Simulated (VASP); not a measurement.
# SiS, ionisation energy of a molecule: which settings are enough?

SiS, molecule in box, 2 atoms in the cell. R2SCAN; PAW potentials Si, S (PBE set). VASP 6.6.1.

Wanted: vertical ionisation energy within 0.03 eV.

Starting geometry: molecule relaxed first with the same functional.

POSCAR of the starting run:
```
SiS
1.0
   11.9300000000      0.0000000000      0.0000000000
    0.0000000000     11.9300000000      0.0000000000
    0.0000000000      0.0000000000     11.9300000000
Si S
1 1
Direct
    0.4999999999      0.5000000002      0.4190385728
    0.5000000001      0.4999999998      0.5809614272
```

The series start from vacuum between images (Å): 10; correction: IDIPOL 4 with LDIPOL; Cutoff ENCUT (eV): 340; SCF threshold EDIFF (eV): 1e-6; ALGO: All; NCORE: 1. Each series keeps the choices made before it, and each single choice may use up half of a tolerance. Times cover all steps of a run.

## Vacuum between images (Å)

| Vacuum between images (Å) | Vertical ionisation energy (eV) | Time (s) |
|---|---|---|
| 6 | 10.382 | 23 |
| 8 | 10.337 | 40 |
| 10 | 10.332 | 73 |
| 16 (reference) | 10.329 | 257 |

Chosen: 8, the loosest value from which every tighter one stays within half of the tolerance.

## Correction

| Correction | Vertical ionisation energy (eV) | Time (s) |
|---|---|---|
| IDIPOL 4 with LDIPOL | 10.337 | 40 |
| IDIPOL 4 alone | 10.339 | 38 |
| LMONO | 10.059 | 38 |

Chosen: IDIPOL 4 with LDIPOL; no other choice that stays within half of the tolerance saves 30 % of the time.

## Cutoff ENCUT (eV)

| Cutoff ENCUT (eV) | Vertical ionisation energy (eV) | Time (s) |
|---|---|---|
| 260 | 10.337 | 31 |
| 300 | 10.337 | 34 |
| 340 | 10.337 | 40 |
| 470 (reference) | 10.337 | 72 |

Chosen: 260.

## SCF threshold EDIFF (eV)

| SCF threshold EDIFF (eV) | Vertical ionisation energy (eV) | Time (s) |
|---|---|---|
| 0.0001 | 10.337 | 24 |
| 1e-5 | 10.337 | 27 |
| 1e-6 | 10.337 | 31 |
| 1e-7 (reference) | 10.337 | 38 |

Chosen: 0.0001.

## ALGO

| ALGO | Vertical ionisation energy (eV) | Time (s) |
|---|---|---|
| All | 10.337 | 24 |
| Damped | 10.338 | 24 |
| Normal | 10.336 | 33 |

Chosen: All.

## NCORE

| NCORE | Vertical ionisation energy (eV) | Time (s) |
|---|---|---|
| 1 | 10.337 | 24 |
| 2 | 10.337 | 22 |
| 4 | 10.337 | 24 |

Chosen: 1.

## All choices together

| Input | Vertical ionisation energy (eV) | Time (s) |
|---|---|---|
| no correction for the charge (naive) | 8.459 | 70 |
| chosen settings | 10.337 | 24 |
| reference settings throughout | 10.329 | 528 |

The tolerance is met.

## The input

INCAR.step1:
```
  ALGO = All
  DIPOL = 0.5 0.5 0.5
  EDIFF = 1E-4
  ENCUT = 260
  IDIPOL = 4
  ISEARCH = 1
  ISMEAR = 0
  ISYM = 0
  LASPH = True
  LCHARG = False
  LDIPOL = True
  LMIXTAU = True
  LREAL = False
  LWAVE = False
  METAGGA = R2SCAN
  NELM = 120
  PREC = Accurate
  SIGMA = 0.01
```

INCAR.step2, as INCAR.step1 but for:
```
- NELM = 120
+ ISPIN = 2
+ MAGMOM = 0.50 0.50
+ NELECT = 9.0
+ NELM = 200
+ NUPDOWN = 1
```

KPOINTS:
```
Automatic mesh
0
Gamma
  1 1 1
  0 0 0
```

POSCAR:
```
SiS
1.0
    9.9300000000      0.0000000000      0.0000000000
    0.0000000000      9.9300000000      0.0000000000
    0.0000000000      0.0000000000      9.9300000000
Si S
1 1
Direct
    0.4999999999      0.5000000003      0.4027321423
    0.5000000001      0.4999999997      0.5972678577
```

Commands (each step's output is kept before the next begins):
```
cat potpaw_PBE.64/Si/POTCAR potpaw_PBE.64/S/POTCAR > POTCAR
cp INCAR.step1 INCAR
mpirun -np 4 vasp_gam > vasp.out
rm WAVECAR CHG
cp INCAR.step2 INCAR
mpirun -np 4 vasp_gam > vasp.out
```

The chosen input took VASP 6.6.1 24 s on 4 cores (Intel Xeon 6975P-C (Granite Rapids)), a shared host.

## An input that fails: EPSILON of water typed for a molecule in vacuum

It runs to its end, but against the unchanged starting input it is off by 1.685 eV in the vertical ionisation energy.

Changes against the starting input:
```
(all steps)
+ EPSILON = 78.4
```
